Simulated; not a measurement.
Method: DFT PBE, scalar-relativistic, plane waves, PAW. All cells share a 420 eV cutoff and Γ-centred k meshes spaced about 0.3 Å⁻¹ or finer (0.25 for metals, 2π included). No spin polarisation in the final relaxations.

Temperature and zero-point effects are left out. All come from trial cells, and lower structures may exist.

Question: These unrelaxed guesses for In2SiS5 are each relaxed within their symmetry. Order them by the energy at which they end, lowest first.
A.

```
In Si S
1.0
     3.75000    0.00000    0.00000
    -1.87500    3.24760    0.00000
     0.00000    0.00000   14.40000
In Si S
2 1 5
Direct
  0.33333 0.66667 0.39600
  0.66667 0.33333 0.60400
  0.00000 0.00000 0.00000
  0.66667 0.33333 0.91300
  0.33333 0.66667 0.08700
  0.66667 0.33333 0.30600
  0.33333 0.66667 0.69400
  0.00000 0.00000 0.50000
```

B.

```
In Si S
1.0
     5.80500   -2.59500    0.00000
     5.80500    2.59500    0.00000
    -5.80465    0.00000    5.80535
In Si S
2 1 5
Direct
  0.80000 0.80000 0.40000
  0.20000 0.20000 0.60000
  0.00000 0.00000 0.00000
  0.05000 0.55000 0.90000
  0.45000 0.95000 0.10000
  0.25000 0.75000 0.50000
  0.65000 0.15000 0.70000
  0.85000 0.35000 0.30000
```

C.

```
In Si S
1.0
     2.32500   -6.05000    0.00000
     2.32500    6.05000    0.00000
     0.00000    0.00000   12.40000
In Si S
4 2 10
Direct
  0.13500 0.86500 0.93500
  0.13500 0.86500 0.56500
  0.86500 0.13500 0.43500
  0.86500 0.13500 0.06500
  0.81000 0.19000 0.75000
  0.19000 0.81000 0.25000
  0.95200 0.04800 0.88300
  0.95200 0.04800 0.61700
  0.68900 0.31100 0.92700
  0.68900 0.31100 0.57300
  0.04800 0.95200 0.38300
  0.04800 0.95200 0.11700
  0.31100 0.68900 0.42700
  0.31100 0.68900 0.07300
  0.23500 0.76500 0.75000
  0.76500 0.23500 0.25000
```

Answer: B (ends in C2, 0 meV/atom), A (ends in P-3m1, 139 meV/atom), C (ends in Cmcm, 178 meV/atom).

No dispersion correction is applied, so the spacing and binding between layers, chains or molecules are poorly described (P-3m1), and this can change margins and order among such cells. With atoms moved at random, C2 came back. Without a clear test, and held by symmetry: P-3m1 and Cmcm. Some structure types and database cells were kept out of the candidates from the start, so a known form may be missing.

Time and hardware: 6 of the runs behind this (PBE cell relaxation; inputs of 8 to 16 atoms) took 17 s to 20 min of wall time each (median 2.2 min), on one thread of Arm Neoverse V1. Launch command: `dft run input.yaml --threads 1 --pin off --max-ram 2560MiB --backend cpu --events-out ev --progress --plain --runs-dir out`. The hosts were shared, so the times are rough. The program was a development build.
